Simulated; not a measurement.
The calculation used DFT PBE, scalar-relativistic, plane waves, PAW. All cells share a 420 eV cutoff and Γ-centred k meshes spaced at most about 0.3 Å⁻¹ (about 0.25 or finer for metals, 2π included). No spin polarisation.

All energies are static (0 K, no zero-point motion).

Two forms of Ga7As were relaxed alike.

A.

Space group Im-3m (No. 229). a = 6.778 Å, b = 6.778 Å, c = 6.778 Å, α = 90.00°, β = 90.00°, γ = 90.00°
```csv
atom,site,symmetry,x,y,z
Ga,6b,4/mm.m,0.5000,0.0000,0.0000
Ga,8c,.-3m,0.2500,0.2500,0.7500
As,2a,m-3m,0.0000,0.0000,0.0000
```

B.

Space group P-6m2 (No. 187). a = 5.924 Å, b = 5.924 Å, c = 5.057 Å, α = 90.00°, β = 90.00°, γ = 120.00°
```
atom  site  symmetry       x       y       z
  Ga    3j       mm2  0.5005  0.0010  0.0000
  Ga    3k       mm2  0.1650  0.8350  0.5000
  Ga    1f      -6m2  0.6667  0.3333  0.5000
  As    1a      -6m2  0.0000  0.0000  0.0000
```

Question: Which form is favoured at zero pressure, and by what margin per atom?

Answer: B is lower, by 11 meV/atom. A has Ga and As ordered on bcc sites, space group Im-3m (No. 229), 19.5 Å³/atom and no gap on its mesh; B has Ga and As ordered on hcp sites, space group P-6m2 (No. 187), 19.2 Å³/atom and no gap. Counting Ga atoms around As (those within 1.25 times the shortest such distance or 1.15 times the sum of covalent radii, 1.27 where that leaves under three; a plus sign parts nearer from farther groups; the shortest distance is added where it exceeds 1.18 times the sum of covalent radii), A has As 8+6 from 2.9 Å and B has As 12 from 3.0 Å. Even the lower one lies +0.05 eV/atom against the reference forms of the elements (uncorrected), so neither is stable at this level. In A, Ga on a site of symmetry 4/mmm is surrounded by 8 Ga at 2.93 Å, 2 As at 3.39 Å and 4 Ga at 3.39 Å; Ga on a site of symmetry -3m is surrounded by 2 As at 2.93 Å, 6 Ga at 2.93 Å and 6 Ga at 3.39 Å; As is surrounded by 8 Ga at 2.93 Å and 6 Ga at 3.39 Å. In B, Ga on a site of symmetry mm2 is surrounded by 10 Ga at 2.95–3.06 Å and 2 As at 2.96 Å; around Ga on a second site of symmetry mm2 lie 10 Ga at 2.93–3.06 Å and 2 As at 3.04 Å; around As lie 12 Ga at 2.96–3.04 Å; 1 more site not described. Both come from invented guesses. The lowest form computed isn't among them: it has Ga and As ordered on fcc sites, space group Fm-3m (No. 225), 19.2 Å³/atom and lies 13 meV/atom below the best shown.

For metals, differences of a few meV/atom aren't resolved. Cells relaxed within their symmetry can be saddle points. Some candidate types were left out of the draw beforehand, so a known form may be missing.
